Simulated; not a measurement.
# TlI: a single-point run

Aim: a sound single-point run of TlI. The structure is shown as the input types it.

Program: an electronic-structure code. Level of theory: density functional or hybrid calculation with the settings of its input, plane waves (as first typed). These are calculated values, not measurements.

5 further runs of the same task are left out: 5 that didn't finish.

## (1) The structure to begin with

The structure is cubic, space group Pm-3m (No. 221). The conventional cell has a = 4.244 Å, b = 4.244 Å, c = 4.244 Å, α = 90.00°, β = 90.00°, γ = 90.00°. Tl (site symmetry m-3m) is surrounded by 8 I at 3.68 Å. Around I (site symmetry m-3m) lie 8 Tl at 3.68 Å.

Coordinates:

```cif
data_structure
_symmetry_space_group_name_H-M 'Pm-3m'
_symmetry_Int_Tables_number 221
_cell_length_a 4.2441
_cell_length_b 4.2441
_cell_length_c 4.2441
_cell_angle_alpha 90.000
_cell_angle_beta 90.000
_cell_angle_gamma 90.000
_cell_volume 76.45
loop_
_atom_site_label
_atom_site_type_symbol
_atom_site_symmetry_multiplicity
_atom_site_Wyckoff_symbol
_atom_site_fract_x
_atom_site_fract_y
_atom_site_fract_z
_atom_site_occupancy
Tl1 Tl 1 a 0.00000 0.00000 0.00000 1
I1 I 1 b 0.50000 0.50000 0.50000 1
```

## (2) Input and run

Contents of input.yaml:

```yaml
crystal:
  lattice:
    - [4.2441406491, 0.0, 0.0]
    - [0.0, 4.2441406491, 0.0]
    - [0.0, 0.0, 4.2441406491]
  atoms:
    - { symbol: Tl, position: [0.0, 0.0, 0.0] }
    - { symbol: I, position: [0.5, 0.5, 0.5] }
kpoints:
  mp_grid: { grid: [4, 4, 4] }
hamiltonian:
  xc: r2scan
scf:
  occupations: { method: fixed }
  n_extra_bands: 4
  max_iter: 60
output:
  forces: true
  stress: true
  eigenvalues: true
basis:
  ecutrho_ratio: 2
```

The run is started by

```sh
dft run input.yaml --threads 4 --pin off --max-ram 3686MiB --backend cpu --events-out ev --progress --plain --runs-dir out
```

What happens when this is run?

The program finished normally, with warnings (cutoff below recommended). Its log warns: «basis.ecutrho_ratio = 2 (ecutrho = 1000 eV) is below the records' recommended 2000 eV»

Look at the input: basis.ecutrho_ratio is 2. The density grid can't hold the products of the orbitals.

Run again and compare: delete basis.ecutrho_ratio (the default then holds).

Of two timed runs behind this (inputs of 2 atoms), the shorter took 2.8 s of wall time and the longer 3.4 s, on 4 threads (processor not recorded). Of these: r2SCAN single point, 3.4 s. The program was a development build.
